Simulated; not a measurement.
The system is CoCl2.

```xyz
6
Lattice="0.0000 3.0619 3.0619 3.0619 0.0000 3.0619 6.1237 6.1237 0.0000" Properties=species:S:1:pos:R:3 pbc="T T T"
Co    0.0000    0.0000    0.0000
Co    3.0619    3.0619    0.0000
Cl    1.5309    1.5309    1.5309
Cl    4.5928    4.5928    1.5309
Cl    4.5928    4.5928    4.5928
Cl    7.6547    7.6547    4.5928
```

The cell comes from a database or a generator and needn't be the stable form of this composition.

The cell isn't the ideal one: another cell of the same crystal, with 6 atoms.

Base run:

| Item | Value |
| --- | --- |
| Program | unnamed code |
| Functional | LDA |
| Potentials or basis | built-in PAW |
| Cutoff | 420 eV |
| Density cutoff | 1680 eV |
| k mesh | 5 × 5 × 5 |
| Occupations | gaussian, width 0.05 eV |
| Spin | collinear spin, antiferromagnetic start |
| Starting moments | [2.0, -2.0, 0.0, 0.0, 0.0, 0.0] μB |
| Hubbard terms | Co d U = 7 eV |

Its results: band gap on the k mesh 2.55 eV; pressure -2.9 GPa; net moment 0.00 μB per cell; site moments Co +2.73, -2.73; Cl +0.04, -0.04 μB.

Q: The run is repeated on the same cell with these changes: hubbard terms from Co d U = 7 eV to Co d U = 3 eV. What comes out?

A: Band gap on the k mesh 1.59 eV; pressure -5.6 GPa; net moment 0.00 μB per cell; site moments Co +2.56, -2.56; Cl +0.07, -0.07 μB.

Caveats: the magnetic or orbital state may not be the lowest; odd divisions of the mesh miss points on the zone boundary, where band edges often lie, so the gap on the mesh can be too wide; the PAW data sets come from PBE, with cores solved anew for the run's functional, which leaves a small shift of forces and pressure.

A k mesh can miss the band edges.

Not every run made on this cell is shown here.

Of two timed runs behind this (LDA+U single point; inputs of 6 atoms), the shorter needed 5.3 s of wall time and the longer 23 s, on 2 threads of Arm Neoverse V1. Launch command: `dft run input.yaml --threads 2 --pin off --max-ram 5632MiB --backend cpu --events-out ev --progress --plain --runs-dir out`. The hosts were shared, so the times are rough. The program was a development build.
